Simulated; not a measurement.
# Time and memory for H4BrN

```yaml
crystal:
  lattice:
    - [5.8645839059, 0.0, 0.0]
    - [0.0, 5.8645839059, 0.0]
    - [0.0, 0.0, 4.1633915267]
  atoms:
    - { symbol: H, position: [0.0, 0.1471923328, 0.1439508508] }
    - { symbol: H, position: [0.3528076672, 0.5, 0.1439508508] }
    - { symbol: H, position: [0.0, 0.8528076672, 0.1439508508] }
    - { symbol: H, position: [0.6471923328, 0.5, 0.1439508508] }
    - { symbol: H, position: [0.5, 0.3528076672, 0.8560491492] }
    - { symbol: H, position: [0.8528076672, 0.0, 0.8560491492] }
    - { symbol: H, position: [0.5, 0.6471923328, 0.8560491492] }
    - { symbol: H, position: [0.1471923328, 0.0, 0.8560491492] }
    - { symbol: Br, position: [0.0, 0.5, 0.425084345] }
    - { symbol: Br, position: [0.5, 0.0, 0.574915655] }
    - { symbol: "N", position: [0.0, 0.0, 0.0] }
    - { symbol: "N", position: [0.5, 0.5, 0.0] }
kpoints:
  mp_grid: { grid: [5, 5, 7] }
scf:
  occupations: { method: fermi_dirac, width: 0.02 }
hamiltonian:
  xc: pbe
  pseudopotentials: { kind: paw }
output:
  forces: true
  stress: true
  populations: true
  efg:
    quadrupole_moments_barn: { H: 0.00285783, Br: 0.2579, "N": 0.02044 }
    contact_densities: true
```

```sh
dft run input.yaml --threads 1 --pin off --max-ram 2560MiB --backend cpu --events-out ev --progress --plain --runs-dir out
```

It runs on 1 thread of Intel Xeon Platinum 8488C (Sapphire Rapids) (x86_64; 16 cores open to the job, memory cap 2.5 GiB, no GPU), a shared host with a load of 0.5 a core.

(1) How much time and memory should be set aside?

Results:

(1) About 14 s of wall time (7.2 s of CPU time) and 0.56 GiB. The run holds 32 valence electrons in 28 bands, about 2737 plane waves a k-point and 24 irreducible k-points, and took 6 SCF iterations. Times on a shared host vary by tens of per cent.
